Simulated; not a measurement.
**Li started on a Ba site next to Ba started on a Ti site in cubic perovskite BaTiO3, 40 atoms, charge 0**

All numbers come from an electronic-structure code (PAW, plane waves, no spin–orbit coupling) at the single k point (¼, ¼, ¼) without its symmetry partners. The atoms were relaxed with PBEsol in a fixed cell; other functionals are single points on those atoms unless said otherwise. The valence top and gap of the host come from its small cell on a dense mesh, with the band extrema sought between the mesh points, lined up by the mean potential, PBEsol gap 1.81 eV, r²SCAN gap 2.22 eV.

Relaxed structure:

```
Ba Li Ti O
1.0
     7.94042    0.00000    0.00000
     0.00000    7.94042    0.00000
     0.00000    0.00000    7.94042
Ba Li Ti O
8 1 7 24
Direct
  0.00556 0.99832 0.99867
  0.99830 0.99169 0.49963
  0.99457 0.49860 0.98981
  0.99852 0.49547 0.49449
  0.49884 0.98735 0.98655
  0.50414 0.98724 0.51081
  0.50321 0.51153 0.98827
  0.31804 0.26405 0.26426
  0.56769 0.55002 0.55066
  0.26324 0.25764 0.74817
  0.26464 0.75032 0.25883
  0.25688 0.73984 0.74013
  0.76388 0.24407 0.24329
  0.74717 0.25767 0.74824
  0.74857 0.74980 0.25775
  0.75860 0.75375 0.75343
  0.24532 0.23013 0.97476
  0.20220 0.22546 0.52989
  0.24578 0.75137 0.98326
  0.24690 0.73895 0.49451
  0.71408 0.24954 0.00724
  0.76705 0.23450 0.50521
  0.74395 0.74624 0.98890
  0.73494 0.74073 0.49362
  0.98324 0.24482 0.23936
  0.97575 0.24631 0.76750
  0.97811 0.76346 0.24883
  0.99179 0.73910 0.73778
  0.58269 0.37243 0.37305
  0.49606 0.23955 0.73670
  0.49750 0.74268 0.23894
  0.49529 0.73695 0.73801
  0.24270 0.97609 0.23745
  0.24701 0.98048 0.74640
  0.21638 0.53160 0.20456
  0.24400 0.49533 0.74881
  0.71819 0.00748 0.24852
  0.74243 0.98906 0.74630
  0.76487 0.50599 0.23545
  0.73605 0.49366 0.73875
```

Chemical potentials μ are those of reference phases of the elements at zero temperature by the same functional (the usual solids, diamond for C, grey Sn, and the molecules H2, N2, O2, F2, Cl2, Br2 and S8).

```csv
functional,E(defect) − E(host) − Σ nμ + q·E_VBM (eV),monopole (eV),alignment (eV),formation energy at E_F = VBM (eV),moment (μB),"wall time, shared host"
PBEsol,13.68,0.00,0.00,13.68,3.0,2.4 min on 8 threads of Platinum 8488C (relaxation)
```

Problem. Estimate the formation energy and moment that r²SCAN gives on these atoms.

Solution. 14.78 eV at E_F = VBM, moment 1.0 (absolute 3.4) μB.

r²SCAN one-electron levels near the gap (the ten most localised at most), from the host's valence top:

```tsv
level (eV)	spin	filling	atoms sharing it	element of the atom with most weight
-0.23	down	1.00	13.5	spread
-0.23	up	1.00	14.5	spread
-0.20	up	1.00	14.1	spread
-0.18	down	1.00	13.1	spread
-0.09	up	1.00	10.8	O
-0.05	down	1.00	7.0	O
0.01	up	1.00	7.7	O
0.37	up	0.00	5.3	O
1.24	down	0.00	4.9	O
1.60	down	0.00	4.0	O
```

The charge may sit partly in a band of the host, at the cell's one k point and not at the band edge; then the formation energy is too high and the charge correction doesn't apply as it stands.

PBEsol tends to spread a hole over several anions where a hybrid would trap it on one, and single points on PBEsol atoms lack that distortion.

All elements are taken at their own reference at once; growth conditions shift these energies, within the limits that competing phases set.

The ideal cubic host may itself distort, and that gain is in these energies.

One k point and a cell of this size can leave errors of several tenths of an eV in such numbers.

Substituting Li⁺ for Ba²⁺ and Ba²⁺ for Ti⁴⁺ leaves the neutral cell three electrons short. The r²SCAN spectrum reflects this: three empty, mainly oxygen levels lie above the valence top, one spin-up and two spin-down. These are O 2p holes, as expected when Li⁺, Ba²⁺ and Ti⁴⁺ have no accessible higher oxidation state. Their spins explain both moments: parallel alignment gives the 3.0 μB of PBEsol, while one opposed spin gives 1.0 μB, and the larger absolute moment of 3.4 μB suggests antiparallel local moments rather than pairing. Without both spin arrangements in the same functional, the magnetic ground state remains open.

The Ba count is unchanged, so the net exchange is one Ti for one Li. The large formation energy therefore probably reflects mainly the loss of strong Ti–O bonding and the cost of oxidising oxygen, with added strain from the oversized Ba on the Ti site. Whether this pair is preferable to Li directly on a Ti site, which has the same composition, isn't shown.

Hardware for the timed run behind this: 8 threads of Intel Xeon Platinum 8488C. The machine was shared with other jobs. The program was a development build.
